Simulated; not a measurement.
## Relaxing iridium (A15)

Method: DFT, revPBE, plane waves (420 eV) with PAW, scalar-relativistic. (PAW data from PBE, frozen cores regenerated.)

k-point mesh 5×5×5, Fermi-Dirac smearing 0.1 eV, no spin polarisation. Cell and atoms relax.

Starting structure:

```yaml
crystal:
  lattice:
    - [4.83734, 0.00000, 0.00000]
    - [0.00000, 4.83734, 0.00000]
    - [0.00000, 0.00000, 4.83734]
  atoms:
    - { symbol: Ir, position: [0.00000, 0.00000, 0.00000] }
    - { symbol: Ir, position: [0.50000, 0.50000, 0.50000] }
    - { symbol: Ir, position: [0.25000, 0.00000, 0.50000] }
    - { symbol: Ir, position: [0.75000, 0.00000, 0.50000] }
    - { symbol: Ir, position: [0.50000, 0.25000, 0.00000] }
    - { symbol: Ir, position: [0.50000, 0.75000, 0.00000] }
    - { symbol: Ir, position: [0.00000, 0.50000, 0.25000] }
    - { symbol: Ir, position: [0.00000, 0.50000, 0.75000] }
```

Problem. The pressure at the start is 27.2 GPa. By how much does the volume change?

Solution. From 14.15 to 15.26 Å³ per atom, 7.9 %. The final cell has a = 4.961 Å.

Problem. How much energy does the relaxation gain?

Solution. 87.5 meV per atom.

Path of the relaxation (the plane waves are chosen anew near the end, which can shift the energy a little):

| step | E − E(final) (meV/atom) | V (Å³/atom) | P (GPa) | max force (eV/Å) |
| --- | --- | --- | --- | --- |
| 0 | 87.53 | 14.149 | 27.23 | 0.000 |
| 1 | 60.42 | 16.321 | -16.82 | 0.000 |
| 2 | 1.96 | 15.417 | -2.91 | 0.000 |
| 3 | 0.45 | 15.263 | 0.00 | 0.000 |
| 4 | -0.01 | 15.263 | -0.05 | 0.000 |
| 5 | -0.01 | 15.260 | 0.00 | 0.000 |
| 6 | 0.00 | 15.260 | 0.00 | 0.000 |

Cost: the revPBE relaxation behind this (8 atoms in its input) needed 11 s (wall time) on 4 threads of Arm Neoverse V2, with a peak memory of 0.53 GiB. Command: `dft run input.yaml --threads 4 --pin off --max-ram 8192MiB --backend cpu --events-out ev --progress --plain --runs-dir out`. The host was shared, and the program was a development build.
